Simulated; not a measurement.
# Lu2SiO5: testing the lowest cell of a search

Aim: test the lowest cell that a structure search found for Lu2SiO5, compute its properties.

Computed with an electronic-structure code (DFT PBE, scalar-relativistic, plane waves, PAW, unless a step names another level, unless a step's input says otherwise).

6 further runs of the same task are left out: 5 that didn't finish, 1 set aside as unsound or not needed. Runs told in other sessions of the task aren't counted.

**1. The system as given**

Symmetry: Cmc2_1, No. 36, orthorhombic system. Conventional cell: a = 14.822 Å, b = 5.279 Å, c = 5.363 Å, α = 90.00°, β = 90.00°, γ = 90.00°. Lu (site symmetry 1) has 6 O at 2.14 to 2.35 Å in its first shell of neighbours. Si (site symmetry m) has 4 O at 1.61 to 1.73 Å in its first shell of neighbours. O (site symmetry m) has 2 Si at 1.69 to 1.73 Å in its first shell of neighbours. O (site symmetry 1) is surrounded by 1 Si at 1.61 Å and 2 Lu at 2.32 to 2.35 Å. O (site symmetry 1) has 4 Lu at 2.14 to 2.25 Å in its first shell of neighbours.

As a file:

```xyz
16
Lattice="7.4111 -2.6395 0.0000 7.4111 2.6395 0.0000 0.0000 0.0000 5.3632" Properties=species:S:1:pos:R:3 pbc="T T T"
Lu   10.0425    1.0830    0.4266
Lu   10.0425   -1.0830    3.1082
Lu    4.7798    1.0830    0.4266
Lu    4.7798   -1.0830    3.1082
Si    7.4111   -1.6171    4.9756
Si    7.4111    1.6171    2.2940
O     7.4111    2.4224    0.7674
O     8.7590   -0.7321    5.0142
O     6.0633   -0.7321    5.0142
O     7.4111   -2.4224    3.4490
O     8.7590    0.7321    2.3326
O     6.0633    0.7321    2.3326
O     3.4220   -0.0443    4.3985
O     3.4220    0.0443    1.7169
O    11.4002    0.0443    1.7169
O    11.4002   -0.0443    4.3985
```

It came out lowest among 15 distinct ends of the trial cells. At a tolerance of 0.02 Å it has space group Cmc2_1 (No. 36).

**2. Electronic structure at the relaxed geometry**

Input file input.yaml:

```yaml
crystal:
  lattice:
    - [7.411131015, -2.6395191376, 0.0]
    - [7.411131015, 2.6395191376, 0.0]
    - [0.0, 0.0, 5.3631651322]
  atoms:
    - { symbol: Lu, position: [0.4723661232, 0.8826864078, 0.0795380421] }
    - { symbol: Lu, position: [0.8826864078, 0.4723661232, 0.5795380421] }
    - { symbol: Lu, position: [0.1173135922, 0.5276338768, 0.0795380421] }
    - { symbol: Lu, position: [0.5276338768, 0.1173135922, 0.5795380421] }
    - { symbol: Si, position: [0.8063323869, 0.1936676131, 0.9277404768] }
    - { symbol: Si, position: [0.1936676131, 0.8063323869, 0.4277404768] }
    - { symbol: O, position: [0.0411345775, 0.9588654225, 0.1430823262] }
    - { symbol: O, position: [0.7296105159, 0.4522568247, 0.934924919] }
    - { symbol: O, position: [0.5477431753, 0.2703894841, 0.934924919] }
    - { symbol: O, position: [0.9588654225, 0.0411345775, 0.6430823262] }
    - { symbol: O, position: [0.4522568247, 0.7296105159, 0.434924919] }
    - { symbol: O, position: [0.2703894841, 0.5477431753, 0.434924919] }
    - { symbol: O, position: [0.2392595508, 0.222480324, 0.8201256374] }
    - { symbol: O, position: [0.222480324, 0.2392595508, 0.3201256374] }
    - { symbol: O, position: [0.7607404492, 0.777519676, 0.3201256374] }
    - { symbol: O, position: [0.777519676, 0.7607404492, 0.8201256374] }
basis:
  ecutwfc: 420
kpoints:
  mp_grid: { grid: [6, 6, 4] }
  band_path:
    path:
      - [[0.0, 0.0, 0.0], [0.5, 0.5, 0.0], [0.28171178, 0.71828822, 0.0]]
      - [[-0.28171178, 0.28171178, 0.0], [0.0, 0.0, 0.0], [0.0, 0.0, 0.5], [-0.28171178, 0.28171178, 0.5]]
      - [[0.28171178, 0.71828822, 0.5], [0.5, 0.5, 0.5], [0.5, 0.5, 0.0]]
      - [[0.0, 0.0, 0.0], [0.0, 0.5, 0.0], [0.0, 0.5, 0.5], [0.0, 0.0, 0.5], [0.5, 0.5, 0.5]]
    npoints: 10
hamiltonian:
  xc: pbe
scf:
  occupations: { method: gaussian, width: 0.02 }
  n_extra_bands: 40
output:
  forces: true
  stress: true
  eigenvalues: true
  populations: true
  dos: { projected: true, de: 0.02, nscf_kmesh: { grid: [9, 9, 6] } }
  bader: false
  write_density: true
  write_potential: true
  elf: true
  volumetric_format: npy
```

On the command line:

```
> dft run input.yaml --threads 1 --pin off --max-ram 2560MiB --backend cpu --events-out ev --progress --plain --runs-dir out
```

Log:

```text
Warning: RAYON_NUM_THREADS=4 ignored (pool sized by the plan → 1); use --threads N
Lu: projections on atomic orbitals take those of the free atom [Kr 4d10] 4f14 5s2 5p6 5d1 6s2, of charge +0.00 (hamiltonian.pseudopotentials.projection_atoms); the dataset's partial waves leave at most 5.1e-5 of an orbital's norm unspanned inside its sphere
scf.n_extra_bands = 40 over 84 filled bands (N_el = 168.0): the run solves 124 bands
Engine: dft, x86_64-unknown-linux-gnu
Pseudopotentials: kind: paw
Pseudopotential: Lu, paw, valence charge 25, recommended cutoff 420 eV (normal), Lu.paw
Pseudopotential: Si, paw, valence charge 4, recommended cutoff 420 eV (normal), Si.paw
Pseudopotential: O, paw, valence charge 6, recommended cutoff 420 eV (normal), O.paw
Functional definition: PBE
  parameter kappa = 0.804
  parameter beta = 0.06672455060314922
  exchange = pbe_x(kappa = kappa, mu = beta*pi^2/3)
  correlation = pbe_c(beta = beta)
Crystal: 16 atoms, lattice volume = 209.827 Å³
Basis set: ecut = 420 eV, 4081 PW (Γ), exchange–correlation on 108×108×72 points (8 copies of the dense FFT grid, shifted against one another)
Bands: 124, of which v1, the nominal top of the filled ones, is band 84 counted from 1 (83 counted from 0)
Symmetry: 4 space group operations
Space group: Cmc21 (ITA 36), of the structure as read, at distance tolerance 5.9e-5 Å
k-points: 39 of 144 (time reversal used)
Non-local potential: Lu, projectors of the file, l = 0: 3, l = 1: 2, l = 2: 2, l = 3: 3
Non-local potential: Si, projectors of the file, l = 0: 2, l = 1: 2, l = 2: 2
Non-local potential: O, projectors of the file, l = 0: 2, l = 1: 2, l = 2: 1
PAW form: soft (Blöchl's): semilocal exchange-correlation on the pseudo side does not see the compensation charge
PAW one-centre angular grid: Lu, 590 points (default); XC on 64 Gauss nodes
PAW one-centre angular grid: Si, 110 points (default); XC on 64 Gauss nodes
PAW one-centre angular grid: O, 110 points (default); XC on 64 Gauss nodes
Initial density: superposition of atomic densities (neutral atoms: chi_scale 0, normalization atom), corrected by the library's trained network
Initial wavefunctions: pseudopotential atomic-orbital guess
Functional: x = pbe(κ = 0.804, μ = 0.2195149727645171), c = pbe(β = 0.06672455060314922)
SCF iter   1: F=—  HF=-65901.976412 eV  |F-HF|=—  |Δ(HF+E_count)|=         —  Δρ=3.50e-3  dr2=9.88e-3  ethr=1.77e-3  ⟨swp⟩=7.0  Hψ=26385  notcnv=0  defer=145
preconditioner: auto → Resta (q_TF=auto, 2.629 Å⁻¹)  ε∞=4.6  [insulator: Δε(μ)=3.650 eV  Ē_g=17.106 eV  σ=0.020 eV  W_gap=1.00  n_scr=56 (ndim 8)  ℏωp=32.4 eV  f_vac=0.117  D(μ)=0.00/eV (n_scr^D=0)  ε∞_Penn≈4.6]
SCF iter   2: F=—  HF=-65901.973632 eV  |F-HF|=—  |Δ(HF+E_count)|=   2.78e-3  Δρ=1.78e-3  dr2=2.63e-3  ethr=5.88e-6  ⟨swp⟩=3.0  Hψ=12174  notcnv=0  defer=1302
SCF iter   3: F=—  HF=-65901.973429 eV  |F-HF|=—  |Δ(HF+E_count)|=   2.04e-4  Δρ=5.49e-4  dr2=7.08e-4  ethr=1.56e-6  ⟨swp⟩=2.1  Hψ=6925  notcnv=0  defer=1302
SCF iter   4: F=—  HF=-65901.973426 eV  |F-HF|=—  |Δ(HF+E_count)|=   2.15e-6  Δρ=2.44e-4  dr2=1.49e-4  ethr=4.21e-7  ⟨swp⟩=3.1  Hψ=9869  notcnv=0  defer=1302
SCF iter   5: F=—  HF=-65901.973389 eV  |F-HF|=—  |Δ(HF+E_count)|=   3.74e-5  Δρ=1.56e-4  dr2=5.82e-5  ethr=8.86e-8  ⟨swp⟩=3.1  Hψ=7738  notcnv=0  defer=1302
SCF iter   6: F=—  HF=-65901.973333 eV  |F-HF|=—  |Δ(HF+E_count)|=   5.63e-5  Δρ=7.56e-5  dr2=1.76e-5  ethr=3.47e-8  ⟨swp⟩=2.6  Hψ=7200  notcnv=0  defer=1302
SCF iter   7: F=—  HF=-65901.973338 eV  |F-HF|=—  |Δ(HF+E_count)|=   5.11e-6  Δρ=1.98e-5  dr2=8.08e-7  ethr=1.05e-8  ⟨swp⟩=2.0  Hψ=6166  notcnv=0  defer=1302
SCF iter   8: F=-65901.973339 eV  HF=-65901.973339 eV  |F-HF|=2.58e-8  |Δ(HF+E_count)|=   9.13e-7  Δρ=7.13e-6  dr2=8.34e-8  ethr=5.95e-11  ⟨swp⟩=18.1  Hψ=55181  notcnv=0
SCF 1 converged in 8 iterations: F = -65901.973339 eV  dr2 = 8.34e-8
NSCF: frozen V_eff on 114 k-points
NSCF: frozen V_eff on 100 k-points
SCF converged after 8 iterations
Free energy (F): -65901.973339 eV
Harris-Foulkes:  -65901.973339 eV  (|F-HF|=2.58e-8)
Internal energy: -65901.973339 eV  (E = F + TS)
E sigma→0 (E₀):  -65901.973339 eV
Fermi energy:    11.269113 eV
--- Per-component energies (eV) ---
  E_band       = -48.742729
  E_kinetic    = 3537.435809
  E_local      = -35987.347662  (includes V_loc(G=0)·N_el)
  E_nonlocal   = 2834.780961
  E_hartree    = 15301.794677
  E_xc         = -1732.371830
  E_vxc        = -2083.501567  (∫ρ·V_xc dr)
  E_paw        = -32106.452418  (= ΣΔE_a)
  E_vpaw       = 1046.281989  (= ΣTr[D̂ρ^β])
  E_aug_tail   = 0.025068  (compensation charges beyond the density's cutoff)
  E_ewald      = -17749.837944
  E_smearing   = -0.000000  (= −TS)
  E_closure    = 0.000000  (closes the sum)
  Σ components = -65901.973339   (vs F -65901.973339, Δ=0.00e0)
--- Forces (eV/Å), atoms counted from 1 ---
  atom   1  Lu     0.00076176    -0.00045318    -0.00127542
  atom   2  Lu     0.00076176     0.00045318    -0.00127542
  atom   3  Lu    -0.00076176    -0.00045318    -0.00127542
  atom   4  Lu    -0.00076176     0.00045318    -0.00127542
  atom   5  Si     0.00000000     0.00411809    -0.00189700
  atom   6  Si    -0.00000000    -0.00411809    -0.00189700
  atom   7  O      0.00000000     0.00113055     0.00113542
  atom   8  O     -0.00105990    -0.00053409     0.00081366
  atom   9  O      0.00105990    -0.00053409     0.00081366
  atom  10  O      0.00000000    -0.00113055     0.00113542
  atom  11  O     -0.00105990     0.00053409     0.00081366
  atom  12  O      0.00105990     0.00053409     0.00081366
  atom  13  O     -0.00053286     0.00003003     0.00087379
  atom  14  O     -0.00053286    -0.00003003     0.00087379
  atom  15  O      0.00053286    -0.00003003     0.00087379
  atom  16  O      0.00053286     0.00003003     0.00087379
  max |Σ_I F_I| component: 1.25e-4 eV/Å
--- Stress (GPa, compression-positive) ---
       -0.001932      -0.000000      -0.000000
       -0.000000       0.003590       0.000000
       -0.000000       0.000000       0.031251
  P = ⅓ Tr σ = 0.0110 GPa (0.110 kbar)
--- Band table (eV; the first three rows and the last of 39) ---
  k-point 0: bands = ["-43.9252", "-43.8991", "-43.8976", "-43.8961", "-15.2306", "-15.2118", "-15.1512", "-14.8016", "-14.7892", "-14.7493", "-14.7143", "-14.6911", "-14.6908", "-14.6663", "-14.5429", "-14.5216", "-10.3211", "-9.1009", "-8.3375", "-8.1669", "-7.7318", "-7.5813", "-6.7151", "-6.3834", "-5.9817", "-5.9684", "0.3203", "2.9246", "4.0963", "4.3117", "4.3984", "5.3364", "5.4136", "5.4458", "5.5136", "5.7848", "5.8663", "6.2942", "6.3000", "6.3135", "6.5093", "6.7866", "6.8872", "6.9839", "7.0514", "7.1149", "7.1324", "7.1491", "7.1673", "7.2082", "7.2147", "7.2309", "7.2617", "7.3923", "7.4221", "7.4308", "7.4386", "7.4388", "7.4396", "7.4499", "7.4655", "7.4714", "7.4760", "7.4798", "7.4829", "7.4878", "7.4939", "7.4992", "7.5612", "7.6045", "7.6379", "7.7015", "7.8212", "8.0322", "8.1688", "8.2355", "8.4217", "8.6586", "8.7185", "8.9742", "9.0802", "9.1468", "9.2151", "9.3493", "13.0758", "15.1592", "15.2352", "15.5982", "15.6965", "15.7079", "16.2074", "16.2441", "16.7285", "16.8146", "16.9257", "16.9519", "16.9974", "17.0486", "17.6356", "17.6528", "18.0250", "18.1287", "18.1574", "18.6563", "18.7725", "19.0933", "19.2593", "19.6281", "19.9758", "20.2047", "20.6239", "20.7735", "20.9738", "21.1999", "21.2763", "21.7541", "21.9325", "22.2114", "22.5803", "23.4175", "23.4256", "23.4346", "23.9569", "24.0000"]
[... 3 lines left out ...]
--- Löwdin populations: 16 sites ---
  site symbol       q [e]
     0     Lu     23.9117
     1     Lu     23.9117
     2     Lu     23.9117
     3     Lu     23.9117
     4     Si      2.3463
     5     Si      2.3463
     6      O      6.7784
     7      O      6.7468
     8      O      6.7468
     9      O      6.7784
    10      O      6.7468
    11      O      6.7468
    12      O      6.6080
    13      O      6.6080
    14      O      6.6080
    15      O      6.6080
  spilling = 0.004074 (of n_electrons = 168.000000)
```

Wall time 7.6 min (1 thread of Intel Xeon Platinum 8375C at 2.90GHz (Ice Lake), shared host); peak memory 1.8 GiB.

Per atom:

| atom | Löwdin electrons |
| --- | --- |
| Lu1 | 23.91 |
| Lu2 | 23.91 |
| Lu3 | 23.91 |
| Lu4 | 23.91 |
| Si5 | 2.35 |
| Si6 | 2.35 |
| O7 | 6.78 |
| O8 | 6.75 |
| O9 | 6.75 |
| O10 | 6.78 |
| O11 | 6.75 |
| O12 | 6.75 |
| O13 | 6.61 |
| O14 | 6.61 |
| O15 | 6.61 |
| O16 | 6.61 |

The Löwdin counts miss 0.68 of the 168 electrons, which the atomic orbitals do not span, so they are no charges.

bands.tsv at the labelled points (eV, zero at the valence-band top; the bands nearest the gap):

| point | band 81 | band 82 | band 83 | band 84 | band 85 | band 86 | band 87 | band 88 |
| --- | --- | --- | --- | --- | --- | --- | --- | --- |
| Γ | -0.38 | -0.32 | -0.25 | -0.11 | 3.61 | 5.70 | 5.77 | 6.13 |
| Y | -0.38 | -0.29 | -0.28 | -0.04 | 4.21 | 5.52 | 5.72 | 5.77 |
| F0 | -0.79 | -0.57 | -0.03 | 0.00 | 4.91 | 5.37 | 5.48 | 6.35 |
| Δ0 | -0.79 | -0.57 | -0.03 | 0.00 | 4.91 | 5.37 | 5.48 | 6.35 |
| Γ | -0.38 | -0.32 | -0.25 | -0.11 | 3.61 | 5.70 | 5.77 | 6.13 |
| Z | -0.63 | -0.63 | -0.17 | -0.17 | 5.39 | 5.39 | 6.00 | 6.00 |
| B0 | -1.01 | -1.01 | -0.65 | -0.65 | 5.46 | 5.46 | 5.98 | 5.98 |
| G0 | -1.01 | -1.01 | -0.65 | -0.65 | 5.46 | 5.46 | 5.98 | 5.98 |
| T | -0.84 | -0.84 | -0.16 | -0.16 | 5.41 | 5.41 | 5.83 | 5.83 |
| Y | -0.38 | -0.29 | -0.28 | -0.04 | 4.21 | 5.52 | 5.72 | 5.77 |
| Γ | -0.38 | -0.32 | -0.25 | -0.11 | 3.61 | 5.70 | 5.77 | 6.13 |
| S | -0.75 | -0.57 | -0.02 | 0.00 | 4.97 | 5.38 | 5.38 | 6.30 |
| R | -0.92 | -0.92 | -0.71 | -0.71 | 5.43 | 5.43 | 5.98 | 5.98 |
| Z | -0.63 | -0.63 | -0.17 | -0.17 | 5.39 | 5.39 | 6.00 | 6.00 |
| T | -0.84 | -0.84 | -0.16 | -0.16 | 5.41 | 5.41 | 5.83 | 5.83 |

Highest filled and lowest empty level along the path:

```
distance (1/Å)  highest filled (eV)  lowest empty (eV)
          0.00                -0.11               3.61
          0.17                -0.08               3.80
          0.34                -0.05               4.14
          0.53                -0.04               4.25
          0.74                -0.02               4.57
          0.94                 0.00               4.91
          1.14                -0.02               4.79
          1.41                -0.09               3.92
          1.67                -0.14               3.65
          1.91                -0.22               4.28
          2.14                -0.17               5.19
          2.40                -0.32               5.41
          2.67                -0.74               5.39
          2.87                -0.65               5.46
          3.08                -0.41               5.52
          3.29                -0.20               5.43
          3.51                -0.16               5.15
          3.74                -0.21               4.52
          3.98                -0.04               4.21
          4.17                -0.09               3.88
          4.42                -0.03               4.68
          4.67                -0.02               4.98
          4.90                -0.42               5.19
          5.13                -0.69               5.39
          5.38                -0.60               5.42
          5.64                -0.29               5.41
          5.87                -0.17               5.39
          6.04                -0.17               5.41
          6.21                -0.17               5.41
```

Counts of states by energy window (eV from the valence-band top), total and by projection:

```csv
from,to,total,Lu 5d,Lu 4f,O 2p
-8,-7,1.15,0.01,0.00,0.80
-7,-6,0.88,0.01,0.00,0.66
-6,-5,4.01,0.26,0.03,2.88
-5,-4,5.03,0.40,0.06,3.76
-4,-3,12.94,1.34,0.73,9.93
-3,-2,43.66,1.37,29.44,12.25
-2,-1,35.37,0.98,24.06,9.77
-1,0,10.96,0.52,1.61,8.54
0,1,0.02,0.00,0.00,0.02
1,2,0.00,0.00,0.00,0.00
2,3,0.00,0.00,0.00,0.00
3,4,0.07,0.01,0.00,0.00
4,5,1.08,0.27,0.00,0.11
5,6,5.71,3.84,0.00,0.57
6,7,10.55,6.56,0.01,1.15
7,8,10.11,5.85,0.01,1.04
8,9,9.69,5.58,0.00,0.89
```

Below -8 eV lie 54 or so more states.

The maps below are laid out on this run's own conventional cell (a, b, c = 14.822, 5.279, 5.363 Å).

Density in a lattice plane of the grid's cell (edges 14.82 and 5.28 Å, at 0.428 of the third edge), which holds Si and O.

Ten even steps from ' ' (0.02 e/Å³) to '@' (6.97 e/Å³):
```
                ..              ..              
  ..--..      ....              ....      ..--..
  ..@@==                                  ==@@..
    ..      ::::                  ::::      ..  
        ..                              ..      
        ....      ..--..  ..--..      ....      
                  ==@@..  ..@@==                
          ::::      ..      ..      ::::        
```
Columns run along the first of these edges and rows up along the second, over one cell in 24 and 8 even steps from the bottom left corner. Atoms in the plane (fractional): Si at (0.00, 0.81), Si at (0.50, 0.31), O at (0.09, 0.64), O at (0.59, 0.14), O at (0.41, 0.14), O at (0.91, 0.64).

ELF in the same plane.

Values, 6 rows by 12 columns:
```
0.26 0.59 0.06 0.20 0.59 0.04 0.01 0.04 0.59 0.20 0.06 0.59
0.18 0.41 0.30 0.38 0.19 0.02 0.15 0.02 0.19 0.38 0.30 0.41
0.06 0.83 0.05 0.82 0.47 0.05 0.28 0.05 0.47 0.82 0.05 0.83
0.01 0.04 0.59 0.20 0.06 0.59 0.26 0.59 0.06 0.20 0.59 0.04
0.15 0.02 0.19 0.38 0.30 0.41 0.18 0.41 0.30 0.38 0.19 0.02
0.28 0.05 0.47 0.82 0.05 0.83 0.06 0.83 0.05 0.82 0.47 0.05
```
Columns run along the first of these edges and rows up along the second, over one cell in 12 and 6 even steps from the bottom left corner. Atoms in the plane (fractional): Si at (0.00, 0.81), Si at (0.50, 0.31), O at (0.09, 0.64), O at (0.59, 0.14), O at (0.41, 0.14), O at (0.91, 0.64).

Both are smooth fields of the valence electrons: close to the nuclei they are not physical.

Maxima of ELF outside the ion cores: 0.85 in the shell around O, 0.6 Å from O; 0.84 on the O–Si line, 0.8 Å from O.

**3. Band edges anywhere in the zone**

input.yaml, as its differences from that of step 2:

```diff
@@ -26,9 +26,3 @@
   mp_grid: { grid: [6, 6, 4] }
-  band_path:
-    path:
-      - [[0.0, 0.0, 0.0], [0.5, 0.5, 0.0], [0.28171178, 0.71828822, 0.0]]
-      - [[-0.28171178, 0.28171178, 0.0], [0.0, 0.0, 0.0], [0.0, 0.0, 0.5], [-0.28171178, 0.28171178, 0.5]]
-      - [[0.28171178, 0.71828822, 0.5], [0.5, 0.5, 0.5], [0.5, 0.5, 0.0]]
-      - [[0.0, 0.0, 0.0], [0.0, 0.5, 0.0], [0.0, 0.5, 0.5], [0.0, 0.0, 0.5], [0.5, 0.5, 0.5]]
-    npoints: 10
+  band_path: { path: [VBM, CBM], npoints: 2 }
 hamiltonian:
@@ -37,13 +31,11 @@
   occupations: { method: gaussian, width: 0.02 }
-  n_extra_bands: 40
 output:
-  forces: true
-  stress: true
+  forces: false
+  stress: false
   eigenvalues: true
-  populations: true
-  dos: { projected: true, de: 0.02, nscf_kmesh: { grid: [9, 9, 6] } }
-  bader: false
-  write_density: true
-  write_potential: true
-  elf: true
-  volumetric_format: npy
+checkpoint:
+  read: start.run
+  write: ck
+  compress: false
+  write_wavefunctions: false
+  write_every: 100000
```

On the command line:

```
> dft run input.yaml --threads 1 --pin off --max-ram 2560MiB --backend cpu --events-out ev --progress --plain --runs-dir out
```

Log, shortened:

```text
Warning: checkpoint.read: basis.xc_grid differs: saved 2, current 1 (points along each axis for each point of the dense box; where the key is left out runs that use forces, runs that use the stress, dielectric runs by a finite field, finite-displacement phonons, runs of [...]
Warning: RAYON_NUM_THREADS=4 ignored (pool sized by the plan → 1); use --threads N
[...]
[... 5 set-up lines as earlier in the session ...]
[...]
Crystal: 16 atoms, lattice volume = 209.827 Å³
Basis set: ecut = 420 eV, 4081 PW (Γ)
Bands: 101, of which v1, the nominal top of the filled ones, is band 84 counted from 1 (83 counted from 0)
[... 2 set-up lines as earlier in the session ...]
k-points: 39 of 144 (time reversal used)
[...]
SCF iter   1: F=—  HF=-65901.973532 eV  |F-HF|=—  |Δ(HF+E_count)|=         —  Δρ=7.43e-6  dr2=9.45e-8  ethr=2.82e-7  ⟨swp⟩=4.8  Hψ=37074  notcnv=0
[...]
SCF iter   3: F=-65901.973454 eV  HF=-65901.973454 eV  |F-HF|=9.84e-9  |Δ(HF+E_count)|=   3.22e-8  Δρ=1.66e-6  dr2=9.46e-9  ethr=1.87e-11  ⟨swp⟩=2.7  Hψ=13562  notcnv=0
[...]
NSCF: frozen V_eff on 52 k-points
NSCF: frozen V_eff on 52 k-points
NSCF: frozen V_eff on 52 k-points
NSCF: frozen V_eff on 52 k-points
NSCF: frozen V_eff on 8 k-points
NSCF: frozen V_eff on 12 k-points
NSCF: frozen V_eff on 15 k-points
NSCF: frozen V_eff on 14 k-points
NSCF: frozen V_eff on 24 k-points
NSCF: frozen V_eff on 4 k-points
NSCF: frozen V_eff on 7 k-points
NSCF: frozen V_eff on 5 k-points
NSCF: frozen V_eff on 13 k-points
NSCF: frozen V_eff on 3 k-points
SCF converged after 3 iterations
Free energy (F): -65901.973454 eV
[...]
E sigma→0 (E₀):  -65901.973454 eV
Fermi energy:    11.269180 eV
[...]
--- Band table (eV; the first three rows and the last of 39) ---
[...]
```

It took 5.4 min on 1 thread of Intel Xeon Platinum 8375C at 2.90GHz (Ice Lake), shared host; peak memory 0.87 GiB.

start.run is the saved state of the run that this one goes on from.

(Part 1 of 2 ends here.)
